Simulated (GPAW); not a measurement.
## honeycomb SnTe monolayer in an electric field

Aim: the dipole that a field along the normal induces in honeycomb SnTe monolayer.

Calculated with GPAW 26.7.0; GPAW, PAW setups; layer in a repeated cell with vacuum, relaxation of atoms and in-plane cell, in the first sound run; inputs show where later runs differ.

Most raw output is cut from this account.

## 1. The structure

The cell holds 2 atoms: 1 Te and 1 Sn. Its edges and angles: a = 4.180 Å, b = 4.180 Å, c = 15.690 Å, α = 90.0°, β = 90.0°, γ = 120.0°. Vacuum lies along c.

## 2. Relaxation

The atoms are relaxed first, since the surface dipole, and with it the work function, follows the positions of the outer layers.

run.py reads:

```python
import json
import numpy as np
from ase import Atoms
from ase.filters import FrechetCellFilter
from ase.optimize import BFGS
from gpaw import GPAW, PW

slab = Atoms(
    ['Te', 'Sn'],
    positions=[
        [2.09000, 1.20666, 7.00000],
        [-0.00000, 2.41332, 8.69000]],
    cell=[[4.18, 0.0, 0.0], [-2.09, 3.61999, 0.0], [0.0, 0.0, 15.69]],
    pbc=[True, True, True])

slab.calc = GPAW(mode=PW(600), xc='PBE', kpts={'size': (9, 9, 1), 'gamma': True},
                 occupations={'name': 'fermi-dirac', 'width': 0.05}, nbands='200%',
                 convergence={'density': 1e-05}, maxiter=200,
                 symmetry={'tolerance': 1e-3}, txt='slab.txt')
result = {}
# The in-plane cell is free; stress needs a cell that repeats along all three vectors
path = []
opt = BFGS(FrechetCellFilter(slab, mask=[1, 1, 0, 0, 0, 1]), maxstep=0.2)
opt.attach(lambda: path.append((slab.get_potential_energy(), slab.positions.tolist(), slab.get_forces().tolist())))
result['relaxed'] = bool(opt.run(fmax=0.02, steps=45))
result['path'] = path
result['cell'] = slab.cell.tolist()
print('in-plane lattice', slab.cell.cellpar().round(4)[[0, 1, 5]])
energy = slab.get_potential_energy()
fermi = slab.calc.get_fermi_level()
v = slab.calc.get_electrostatic_potential().mean((0, 1)) - fermi
n = slab.calc.get_pseudo_density().mean((0, 1))
L = slab.cell[2, 2]
z = np.arange(len(v)) * L / len(v)
low, high = slab.positions[:, 2].min(), slab.positions[:, 2].max()
below, above = np.interp([low - 4.8, high + 4.8], z, v)
slopes = [np.interp(x, z, np.gradient(v, z)) for x in (low - 4.8, high + 4.8)]
eps = np.array([[slab.calc.get_eigenvalues(k, s) for k in range(len(slab.calc.get_ibz_k_points()))]
                for s in range(slab.calc.get_number_of_spins())]) - fermi
top, bottom = eps[eps < 0].max(), eps[eps > 0].min()
dipole = slab.get_dipole_moment()[2]
print(f'energy {energy:.4f} eV, Fermi level {fermi:.4f} eV, dipole {dipole:.5f} e A')
print(f'potential 4.8 A off the faces, from the Fermi level: lower {below:.4f} eV, upper {above:.4f} eV')
print(f'slope of the potential there: lower {slopes[0]:.5f}, upper {slopes[1]:.5f} eV/A')
print(f'nearest levels on the mesh: {top:.4f} and {bottom:.4f} eV')
print('magnetic moment', round(slab.get_magnetic_moment(), 3))
result.update(energy=energy, fermi=fermi, dipole=dipole, below=below, above=above, slopes=slopes, edges=[top, bottom],
              z=z.tolist(), v=v.tolist(), n=n.tolist(), positions=slab.positions.tolist(),
              forces=slab.get_forces(apply_constraint=False).tolist(), moments=slab.get_magnetic_moments().tolist())
json.dump(result, open('result.json', 'w'))
```

Started as:

```console
> OMP_NUM_THREADS=1 OPENBLAS_NUM_THREADS=1 python run.py
```

Run time: 65 s. Hardware: 1 thread of Arm Neoverse V2, shared host; peak memory 0.31 GiB.

This step gave:

```
dipole along the normal                    : 0.06205 e·Å
levels nearest the Fermi level on the mesh : -0.9445, 0.9647 eV from the Fermi level
```

Electrostatic potential energy of an electron (without an applied field's), less the Fermi level, planar mean against z:

z (Å), electrostatic potential energy of an electron (without an applied field's), less the Fermi level, planar mean (eV) and a bar from the least value:
```
      0.0        4.4 ##############################
      0.5        4.4 ##############################
      1.0        4.4 ##############################
      1.5        4.4 ##############################
      2.0        4.5 ##############################
      2.5        4.5 ##############################
      3.0        4.5 ##############################
      3.5        4.5 ##############################
      4.0        4.5 ##############################
      4.5        4.5 ##############################
      5.0        4.4 ##############################
      5.5        3.9 #############################
      6.0        1.7 #########################
      6.5       -5.4 ##############
      7.0      -14.0 
      7.5       -7.2 ###########
      8.0       -4.6 ###############
      8.5      -11.0 #####
      9.0       -8.7 #########
      9.5       -0.6 ######################
     10.0        2.7 ###########################
     10.5        3.7 #############################
     11.0        4.0 #############################
     11.5        4.1 #############################
     12.0        4.2 #############################
     12.5        4.2 #############################
     13.0        4.2 ##############################
     13.5        4.3 ##############################
     14.0        4.3 ##############################
     14.5        4.3 ##############################
     15.0        4.3 ##############################
     15.5        4.3 ##############################
```

Table of pseudo valence density, planar mean by z:

| z (Å) | pseudo valence density, planar mean (e/Å³) |
| --- | --- |
| 0.00 | 0 |
| 0.35 | 0 |
| 0.87 | 0 |
| 1.22 | 0 |
| 1.74 | 1.6e-6 |
| 2.09 | 3.5e-6 |
| 2.44 | 8.2e-6 |
| 2.96 | 3.1e-5 |
| 3.31 | 8.0e-5 |
| 3.84 | 3.3e-4 |
| 4.18 | 8.4e-4 |
| 4.53 | 0.00217 |
| 5.06 | 0.00918 |
| 5.40 | 0.0239 |
| 5.93 | 0.0917 |
| 6.28 | 0.184 |
| 6.62 | 0.202 |
| 7.15 | 0.127 |
| 7.50 | 0.274 |
| 8.02 | 0.307 |
| 8.37 | 0.614 |
| 8.89 | 0.766 |
| 9.24 | 0.283 |
| 9.59 | 0.116 |
| 10.11 | 0.0346 |
| 10.46 | 0.0151 |
| 10.98 | 0.00416 |
| 11.33 | 0.00175 |
| 11.68 | 7.3e-4 |
| 12.20 | 2.0e-4 |
| 12.55 | 8.4e-5 |
| 13.07 | 2.2e-5 |
| 13.42 | 9.0e-6 |
| 13.77 | 3.6e-6 |
| 14.30 | 1.4e-6 |
| 14.64 | 0 |
| 15.17 | 0 |
| 15.52 | 0 |

The relaxation lowered the energy of the cell by 1.6e-4 eV (energies extrapolated to zero smearing; the optimiser's log prints free energies). The largest force left on a free atom is 0.0058 eV/Å.

## 3. The slab's potential

The work function is the vacuum plateau of the electrostatic potential less the Fermi level; a dipole layer lets the two faces have plateaus of their own.

This step: GPAW, PAW setups; slab in vacuum (GPAW 26.7.0).

Changes to run.py since step 2:

```diff
@@ -3,4 +3,2 @@
 from ase import Atoms
-from ase.filters import FrechetCellFilter
-from ase.optimize import BFGS
 from gpaw import GPAW, PW
@@ -10,20 +8,13 @@
     positions=[
-        [2.09000, 1.20666, 7.00000],
-        [-0.00000, 2.41332, 8.69000]],
-    cell=[[4.18, 0.0, 0.0], [-2.09, 3.61999, 0.0], [0.0, 0.0, 15.69]],
-    pbc=[True, True, True])
+        [2.08763, 1.20529, 7.00000],
+        [-0.00000, 2.41059, 8.68563]],
+    cell=[[4.17527, -0.0, 0.0], [-2.08763, 3.61589, 0.0], [0.0, 0.0, 15.6856]],
+    pbc=[True, True, False])
 
-slab.calc = GPAW(mode=PW(600), xc='PBE', kpts={'size': (9, 9, 1), 'gamma': True},
+slab.calc = GPAW(mode=PW(400), xc='PBE', kpts={'size': (9, 9, 1), 'gamma': True},
                  occupations={'name': 'fermi-dirac', 'width': 0.05}, nbands='200%',
                  convergence={'density': 1e-05}, maxiter=200,
+                 poissonsolver={'dipolelayer': 'xy'},
                  symmetry={'tolerance': 1e-3}, txt='slab.txt')
 result = {}
-# The in-plane cell is free; stress needs a cell that repeats along all three vectors
-path = []
-opt = BFGS(FrechetCellFilter(slab, mask=[1, 1, 0, 0, 0, 1]), maxstep=0.2)
-opt.attach(lambda: path.append((slab.get_potential_energy(), slab.positions.tolist(), slab.get_forces().tolist())))
-result['relaxed'] = bool(opt.run(fmax=0.02, steps=45))
-result['path'] = path
-result['cell'] = slab.cell.tolist()
-print('in-plane lattice', slab.cell.cellpar().round(4)[[0, 1, 5]])
 energy = slab.get_potential_energy()
```

Run time: 13 s. Hardware: 1 thread; peak memory 0.19 GiB.

This step gave:

- dipole along the normal: 0.04439 e·Å
- levels nearest the Fermi level on the mesh: -0.9431, 0.9618 eV from the Fermi level
- upper work function: 4.092 eV
- lower work function: 4.626 eV
- upper ionisation energy: 5.035 eV

The electrostatic potential energy of an electron (without an applied field's), less the Fermi level, planar mean by z:

| z (Å) | electrostatic potential energy of an electron (without an applied field's), less the Fermi level, planar mean (eV) |
| --- | --- |
| 0.0 | 4.36 |
| 0.5 | 4.63 |
| 1.0 | 4.63 |
| 1.5 | 4.63 |
| 2.0 | 4.63 |
| 2.5 | 4.63 |
| 3.0 | 4.63 |
| 3.5 | 4.62 |
| 4.0 | 4.61 |
| 4.5 | 4.58 |
| 5.0 | 4.44 |
| 5.5 | 3.88 |
| 6.0 | 1.70 |
| 6.5 | -5.46 |
| 7.0 | -14.1 |
| 7.5 | -7.24 |
| 8.0 | -4.61 |
| 8.5 | -11.1 |
| 9.0 | -8.68 |
| 9.5 | -0.551 |
| 10.0 | 2.68 |
| 10.5 | 3.68 |
| 11.0 | 3.97 |
| 11.5 | 4.06 |
| 12.0 | 4.08 |
| 12.5 | 4.09 |
| 13.0 | 4.09 |
| 13.5 | 4.09 |
| 14.0 | 4.09 |
| 14.5 | 4.09 |
| 15.0 | 4.09 |
| 15.5 | 4.22 |

The pseudo valence density, planar mean by z:

z (Å), pseudo valence density, planar mean (e/Å³) and a bar from the least value:
```
     0.00      0.000 
     0.63      0.000 
     1.05      0.000 
     1.67      0.000 
     2.09      0.000 
     2.72      0.000 
     3.14      0.000 
     3.76      0.000 
     4.18      0.001 
     4.81      0.005 
     5.44      0.026 #
     5.86      0.077 ###
     6.48      0.219 #######
     6.90      0.096 ###
     7.53      0.279 #########
     7.95      0.292 ##########
     8.57      0.908 ##############################
     8.99      0.593 ####################
     9.62      0.108 ####
    10.04      0.041 #
    10.67      0.009 
    11.29      0.002 
    11.71      0.001 
    12.34      0.000 
    12.76      0.000 
    13.38      0.000 
    13.80      0.000 
    14.43      0.000 
    14.85      0.000 
    15.48      0.000
```

The layer is gapped, so the Fermi level lies somewhere inside the gap, set by smearing and numerics, and these work functions are no property of the material; the band edges below the vacuum level are. The potential is flat to 6.5e-4 eV/Å where it is read, so the vacuum is wide enough.

## 4. In a field

A uniform field along the normal polarises the slab; the atoms stay fixed, so this is the electronic response alone.

Changes to run.py since step 3:

```diff
@@ -4,2 +4,3 @@
 from gpaw import GPAW, PW
+from gpaw.external import ConstantElectricField
 
@@ -17,2 +18,3 @@
                  poissonsolver={'dipolelayer': 'xy'},
+                 external=ConstantElectricField(-0.2, [0, 0, 1]),
                  symmetry={'tolerance': 1e-3}, txt='slab.txt')
```

Wall time 43 s (1 thread); peak memory 0.26 GiB.

This step gave:

```
dipole along the normal                                         : -0.03079 e·Å
levels nearest the Fermi level on the mesh                      : -0.9300, 0.9615 eV from the Fermi level
potential below the slab, the applied field's own ramp left out : 4.208 eV from the Fermi level
potential above the slab, the applied field's own ramp left out : 4.577 eV from the Fermi level
```

Table of electrostatic potential energy of an electron (without an applied field's), less the Fermi level, planar mean by z:

z (Å), electrostatic potential energy of an electron (without an applied field's), less the Fermi level, planar mean (eV) and a bar from the least value:
```
        0        4.4 ##############################
        1        4.2 #############################
        2        4.2 #############################
        3        4.2 #############################
        4        4.2 #############################
        5        4.0 #############################
        6        1.4 #########################
        7      -14.2 
        8       -4.6 ###############
        9       -8.4 #########
       10        3.1 ############################
       11        4.4 ##############################
       12        4.6 ##############################
       13        4.6 ##############################
       14        4.6 ##############################
       15        4.6 ##############################
```

The dipole is now -0.0308 e Å, against 0.044 in the run without a field.

## 5. In a field

Changes to run.py since step 4:

```diff
@@ -18,3 +18,3 @@
                  poissonsolver={'dipolelayer': 'xy'},
-                 external=ConstantElectricField(-0.2, [0, 0, 1]),
+                 external=ConstantElectricField(-0.1, [0, 0, 1]),
                  symmetry={'tolerance': 1e-3}, txt='slab.txt')
```

Wall time 43 s (1 thread); peak memory 0.26 GiB.

Numbers from this step:

- dipole along the normal: 0.006944 e·Å
- levels nearest the Fermi level on the mesh: -0.9362, 0.9622 eV from the Fermi level
- potential below the slab, the applied field's own ramp left out: 4.417 eV from the Fermi level
- potential above the slab, the applied field's own ramp left out: 4.333 eV from the Fermi level

Electrostatic potential energy of an electron (without an applied field's), less the Fermi level, planar mean against z:

| z (Å) | electrostatic potential energy of an electron (without an applied field's), less the Fermi level, planar mean (eV) |
| --- | --- |
| 0.0 | 4.38 |
| 0.5 | 4.42 |
| 1.0 | 4.42 |
| 1.5 | 4.42 |
| 2.0 | 4.42 |
| 2.5 | 4.42 |
| 3.0 | 4.42 |
| 3.5 | 4.41 |
| 4.0 | 4.41 |
| 4.5 | 4.37 |
| 5.0 | 4.24 |
| 5.5 | 3.69 |
| 6.0 | 1.54 |
| 6.5 | -5.58 |
| 7.0 | -14.1 |
| 7.5 | -7.27 |
| 8.0 | -4.59 |
| 8.5 | -11.0 |
| 9.0 | -8.56 |
| 9.5 | -0.387 |
| 10.0 | 2.88 |
| 10.5 | 3.90 |
| 11.0 | 4.20 |
| 11.5 | 4.30 |
| 12.0 | 4.32 |
| 12.5 | 4.33 |
| 13.0 | 4.33 |
| 13.5 | 4.33 |
| 14.0 | 4.33 |
| 14.5 | 4.33 |
| 15.0 | 4.33 |
| 15.5 | 4.35 |

The dipole is now 0.00694 e Å, against 0.044 in the run without a field.

## 6. In a field

Changes to run.py since step 5:

```diff
@@ -18,3 +18,3 @@
                  poissonsolver={'dipolelayer': 'xy'},
-                 external=ConstantElectricField(-0.1, [0, 0, 1]),
+                 external=ConstantElectricField(-0.05, [0, 0, 1]),
                  symmetry={'tolerance': 1e-3}, txt='slab.txt')
```

The job ended after 38 s (1 thread; peak memory 0.26 GiB).

The electrostatic potential energy of an electron (without an applied field's), less the Fermi level, planar mean by z:

| z (Å) | electrostatic potential energy of an electron (without an applied field's), less the Fermi level, planar mean (eV) |
| --- | --- |
| 0 | 4.37 |
| 1 | 4.52 |
| 2 | 4.52 |
| 3 | 4.52 |
| 4 | 4.51 |
| 5 | 4.34 |
| 6 | 1.62 |
| 7 | -14.1 |
| 8 | -4.60 |
| 9 | -8.61 |
| 10 | 2.78 |
| 11 | 4.09 |
| 12 | 4.20 |
| 13 | 4.21 |
| 14 | 4.21 |
| 15 | 4.21 |

## 7. In a field

Changes to run.py since step 6:

```diff
@@ -18,3 +18,3 @@
                  poissonsolver={'dipolelayer': 'xy'},
-                 external=ConstantElectricField(-0.05, [0, 0, 1]),
+                 external=ConstantElectricField(0.05, [0, 0, 1]),
                  symmetry={'tolerance': 1e-3}, txt='slab.txt')
```

The job ended after 49 s (1 thread; peak memory 0.26 GiB).

The electrostatic potential energy of an electron (without an applied field's), less the Fermi level, planar mean by z:

| z (Å) | electrostatic potential energy of an electron (without an applied field's), less the Fermi level, planar mean (eV) |
| --- | --- |
| 0.0 | 4.36 |
| 0.5 | 4.74 |
| 1.0 | 4.74 |
| 1.5 | 4.74 |
| 2.0 | 4.74 |
| 2.5 | 4.74 |
| 3.0 | 4.73 |
| 3.5 | 4.73 |
| 4.0 | 4.72 |
| 4.5 | 4.69 |
| 5.0 | 4.54 |
| 5.5 | 3.98 |
| 6.0 | 1.79 |
| 6.5 | -5.39 |
| 7.0 | -14.0 |
| 7.5 | -7.22 |
| 8.0 | -4.62 |
| 8.5 | -11.1 |
| 9.0 | -8.73 |
| 9.5 | -0.629 |
| 10.0 | 2.59 |
| 10.5 | 3.57 |
| 11.0 | 3.86 |
| 11.5 | 3.94 |
| 12.0 | 3.97 |
| 12.5 | 3.97 |
| 13.0 | 3.98 |
| 13.5 | 3.98 |
| 14.0 | 3.98 |
| 14.5 | 3.98 |
| 15.0 | 3.98 |
| 15.5 | 4.16 |

## 8. In a field

Changes to run.py since step 7:

```diff
@@ -18,3 +18,3 @@
                  poissonsolver={'dipolelayer': 'xy'},
-                 external=ConstantElectricField(0.05, [0, 0, 1]),
+                 external=ConstantElectricField(0.1, [0, 0, 1]),
                  symmetry={'tolerance': 1e-3}, txt='slab.txt')
```

The job ended after 46 s (1 thread; peak memory 0.26 GiB).

Table of electrostatic potential energy of an electron (without an applied field's), less the Fermi level, planar mean by z:

| z (Å) | electrostatic potential energy of an electron (without an applied field's), less the Fermi level, planar mean (eV) |
| --- | --- |
| 0.0 | 4.34 |
| 0.5 | 4.83 |
| 1.0 | 4.83 |
| 1.5 | 4.83 |
| 2.0 | 4.83 |
| 2.5 | 4.83 |
| 3.0 | 4.83 |
| 3.5 | 4.83 |
| 4.0 | 4.82 |
| 4.5 | 4.78 |
| 5.0 | 4.64 |
| 5.5 | 4.06 |
| 6.0 | 1.86 |
| 6.5 | -5.33 |
| 7.0 | -14.0 |
| 7.5 | -7.22 |
| 8.0 | -4.64 |
| 8.5 | -11.1 |
| 9.0 | -8.80 |
| 9.5 | -0.718 |
| 10.0 | 2.48 |
| 10.5 | 3.46 |
| 11.0 | 3.74 |
| 11.5 | 3.82 |
| 12.0 | 3.84 |
| 12.5 | 3.85 |
| 13.0 | 3.85 |
| 13.5 | 3.85 |
| 14.0 | 3.85 |
| 14.5 | 3.85 |
| 15.0 | 3.85 |
| 15.5 | 4.08 |

The dipole is now 0.0821 e Å, against 0.044 in the run without a field.

[end of part 1 of 2]

[Logs are printed without paths, hosts, clocks, repeated set-up lines and the standing remarks that a program may print on its own settings, such as how far it seeks lower states.]

[Hosts, paths, dates, database ids (printed as entryN), source tags and the programs' standing remarks are cut or masked in the printed files.]
